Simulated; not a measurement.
# LaBi: the band gap up the ladder of functionals

An exercise on one series of results from a longer session: the logs are not shown, and one member is left open.

Program: an electronic-structure code. PAW datasets, plane waves. No spin polarisation and no zero-point or thermal motion; the cell was built from a prototype and may be hypothetical.

### The structure to begin with

The cell was relaxed beforehand with r2SCAN.

The symmetry is F-43m (No. 216, cubic); conventional cell a = 7.388 Å, 50.41 Å³ an atom. Near La stand 4 Bi at 3.20 Å; near Bi stand 4 La at 3.20 Å.

Structure file:

```
CELL_PARAMETERS angstrom
0.00000 3.69402 3.69402
3.69402 0.00000 3.69402
3.69402 3.69402 0.00000
ATOMIC_POSITIONS crystal
La 0.00000 0.00000 0.00000
Bi 0.25000 0.25000 0.25000
```

The first run:

input.yaml

```yaml
crystal:
  lattice:
    - [0.0, 3.6940210791, 3.6940210791]
    - [3.6940210791, 0.0, 3.6940210791]
    - [3.6940210791, 3.6940210791, 0.0]
  atoms:
    - { symbol: La, position: [0.0, 0.0, 0.0] }
    - { symbol: Bi, position: [0.25, 0.25, 0.25] }
kpoints:
  mp_grid: { grid: [6, 6, 6] }
  band_path:
    path:
      - [[0.0, 0.0, 0.0], [-0.5, -0.5, 6.527242242504e-17], [-0.375, -0.375, 0.25]]
      - [[-0.375, -2.492514243862e-17, 0.375], [0.0, 0.0, 0.0], [-1.208330608424e-16, -1.481457146029e-17, 0.5], [-0.5, -0.25, 0.25], [-0.5, -0.5, 6.527242242504e-17]]
    npoints: 10
hamiltonian:
  xc: pbe
scf:
  occupations: { method: fermi_dirac, width: 0.02 }
  n_extra_bands: 4
output:
  forces: true
  stress: true
  eigenvalues: true
```

Command:

```bash
dft run input.yaml --threads 2 --pin off --max-ram 2211MiB --backend cpu --events-out ev --progress --plain --runs-dir out
```

Among the steps run: PBE band path; Single point with r2SCAN; HSE06; Single point with PBE+SOC; PBE0; LDA at the same geometry; Single point with DDH-PBE0; Single point with HSE06+SOC; Single point with LC-ωPBE; r2SCAN0 at the same geometry.

One of the session's tables, all rows but one given; the rest of the session is left out.

```
    level  gap (eV)
      PBE      1.23
   r2SCAN      1.48
    HSE06      1.74
  PBE+SOC         ?
     PBE0      2.38
      LDA      1.13
 DDH-PBE0      1.73
HSE06+SOC      1.29
  LC-ωPBE      5.90
  r2SCAN0      2.55
```

**Question.** Estimate the row for PBE+SOC.

**Answer.** gap (eV): 0.84. In the column «gap (eV)» it is the lowest.

Meshes: PBE 6×6×6, r2SCAN 6×6×6, HSE06 4×4×4, PBE+SOC 6×6×6, PBE0 4×4×4, LDA 6×6×6, DDH-PBE0 4×4×4, HSE06+SOC 4×4×4, LC-ωPBE 4×4×4, r2SCAN0 4×4×4.

The gap runs from 0.84 eV (PBE+SOC) to 5.90 eV (LC-ωPBE). Against HSE06, PBE is short by 0.51 eV, at 71 % of it, and r2SCAN 85 %. PBE0 lies 0.64 eV above HSE06, which differs from it by screening the long-range exchange. The levels disagree on whether the gap is direct.

Caveats from the session: Warnings in the runs' records: stress scf threshold loose, stress exchange threshold loose.

Timing: 10 timed runs behind this (inputs of 2 atoms) took 2.2 s to 7.2 min of wall time each (median 61 s), on 2 threads of Arm Neoverse V1. For example: LDA single point, 2.2 s; PBE band structure, 4.3 s; r2SCAN single point, 5.9 s; PBE0 single point, 71 s; HSE06 single point, 72 s; r2SCAN0 single point, 92 s. This isn't a like-for-like benchmark. The hosts were shared with other jobs. The program was a development build.
